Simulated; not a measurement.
CsCl-type ThSi

Method: r²SCAN, scalar-relativistic; no spin polarisation; PAW, 500 eV, 10×10×10 k-mesh, Gaussian smearing of 0.05 eV; PAW files: the program's generated set soft_2.

```cif
data_structure
_symmetry_space_group_name_H-M 'P 1'
_symmetry_Int_Tables_number 1
_cell_length_a 3.6379
_cell_length_b 3.6379
_cell_length_c 3.6379
_cell_angle_alpha 90.000
_cell_angle_beta 90.000
_cell_angle_gamma 90.000
_cell_volume 48.15
loop_
_atom_site_label
_atom_site_type_symbol
_atom_site_fract_x
_atom_site_fract_y
_atom_site_fract_z
_atom_site_occupancy
Th1 Th 0.00000 0.00000 0.00000 1
Si1 Si 0.50000 0.50000 0.50000 1
```

This is a trial structure; measured cells of the compound in the Crystallography Open Database are in space group Pnma.

The cell is relaxed to zero pressure at this level.

Path: Γ–X–M–Γ–R–X | R–M, with Γ = (0.000, 0.000, 0.000), X = (0.000, 0.500, 0.000), M = (0.500, 0.500, 0.000), R = (0.500, 0.500, 0.500) in reciprocal vectors of the calculation's cell.

Q: Is it a metal or an insulator, and if it has a gap, where are the band edges on this path?

A: A metal: bands cross the Fermi level.

Bands as a text map, energy in eV from the Fermi level (dashes), each leg drawn with the same width:
```
  3.57 |   *************** *   ****    *****    *****
  3.21 |*       ***********  *    ********* *********
  2.86 | *****     *    ***** ****     **        *   
  2.50 |***  *******    *********  ****************  
  2.14 |  *** *************** *** *   * ****   *  ***
  1.79 |    **   ******** *       *    *            *
  1.43 |     *           *       *       **          
  1.07 |    * ***         *            **  *    *    
  0.71 |** *          *  * **** *       *           *
  0.36 | ***      **** **  **  *        **       * * 
  0.00 |----*----*-**---***---*-------------------*--
 -0.36 |     ******  * *   *              **      *  
 -0.71 |     ****                          *         
 -1.07 |    *    *    *        * *     *  *      * **
 -1.43 |  **      *********** ***                  **
 -1.79 |***                * *  * *             *    
 -2.14 |   *         * *                 *        *  
 -2.50 |            *     *           *              
 -2.86 |    *                    *      *      * *   
 -3.21 |           *    **         *   **       *    
 -3.57 |                          *  ***      *      
 -3.93 |     *    *                   *  *     *     
 -4.29 |         *                 ***      ***      
 -4.64 |      * *                         *          
 -5.00 |       *                           *         
 -5.36 |                                             
 -5.71 |                            *       *        
 -6.07 |                                     *       
        Γ      X      M      Γ      R      XR       M
```

It ran for 16 s on 2 threads of Arm Neoverse V1, with other jobs on the host, peak memory 0.46 GiB.

No spin–orbit coupling, a notable omission for heavy elements. A displaced or strained copy of the relaxed cell lay 7.4 meV/atom lower, so the structure isn't a true minimum at this level.
